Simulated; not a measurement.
All numbers below come from DFT PBE, scalar-relativistic, plane waves, PAW. All cells share a 420 eV cutoff and Γ-centred k meshes spaced about 0.3 Å⁻¹ or finer (0.25 for metals, 2π included). Collinear spin where magnetic atoms keep a moment.

Temperature and zero-point effects are left out.

Two relaxed structures of Na2V2Te3:

A. (ferromagnetic moments up to 2.9 μB) Space group P-6m2 (No. 187), hexagonal, a = 4.642 Å, c = 9.598 Å. Na is surrounded by 3 Te at 2.96 Å, 3 Te at 3.29 Å and 3 V at 3.29 Å; V on its first site has 3 Te at 2.68 Å, 2 Te at 3.16 Å and 6 Na at 3.29 Å; V on its second site is surrounded by 6 Te at 3.14 Å; Te on a site of symmetry 3m is surrounded by 3 Na at 2.96 Å, 4 V at 3.14–3.16 Å and 1 Te at 3.27 Å; around Te on a site of symmetry -6m2 lie 3 V at 2.68 Å and 6 Na at 3.29 Å.

B. (no moments) Space group P6/mmm (No. 191), hexagonal, a = 5.463 Å, c = 7.317 Å. Around Na lie 3 Te at 3.15 Å, 3 Na at 3.15 Å and 2 Te at 3.66 Å; V is surrounded by 1 V at 1.70 Å, 1 Te at 2.81 Å and 6 Te at 3.27 Å; Te on a site of symmetry -6m2 is surrounded by 3 Te at 3.15 Å, 6 V at 3.27 Å and 2 Na at 3.66 Å; Te on a site of symmetry 6/mmm is surrounded by 2 V at 2.81 Å and 6 Na at 3.15 Å.

Question: Which would you expect to be lower, and how large is the difference?

Answer: A is lower, by 54 meV/atom. A has space group P-6m2 (No. 187), 25.6 Å³/atom and no gap on its mesh; B has space group P6/mmm (No. 191), 27.0 Å³/atom and no gap. Counting Te atoms around Na and V (those within 1.25 times the shortest such distance or 1.15 times the sum of covalent radii; a plus sign parts nearer from farther groups; a slash parts the counts of unlike sites), A has Na 3+3, V 3+2/6 and B has Na 3+2, V 1+6. Their magnetic states differ too, which can make part of the margin. The denser one is the lower, and pressure would at first widen the difference. Both come from trial cells of a structure search, whose lowest cell (P-3m1, 29.1 Å³/atom) lies 40 meV/atom below the lower of the two.

Spin–orbit coupling, which can matter for Te, is left out. The zero gap of P6/mmm may come from the functional, which often closes small gaps, or the cell may be a true semimetal. Another magnetic order may lie lower. Trial moments fell under 0.15 μB along the way in P6/mmm; another start might hold them. Cells relaxed within their symmetry can be saddle points. Some structure types and database cells were kept out of the candidates from the start, so a known form may be missing.

Timing: 4 of the runs behind this (PBE cell relaxation; inputs of 7 atoms) took 58 s to 16 min of wall time each, on one thread of Arm Neoverse V1. Launch command: `dft run input.yaml --threads 1 --pin off --max-ram 2560MiB --backend cpu --events-out ev --progress --plain --runs-dir out`. The hosts were shared, and the program was a development build.
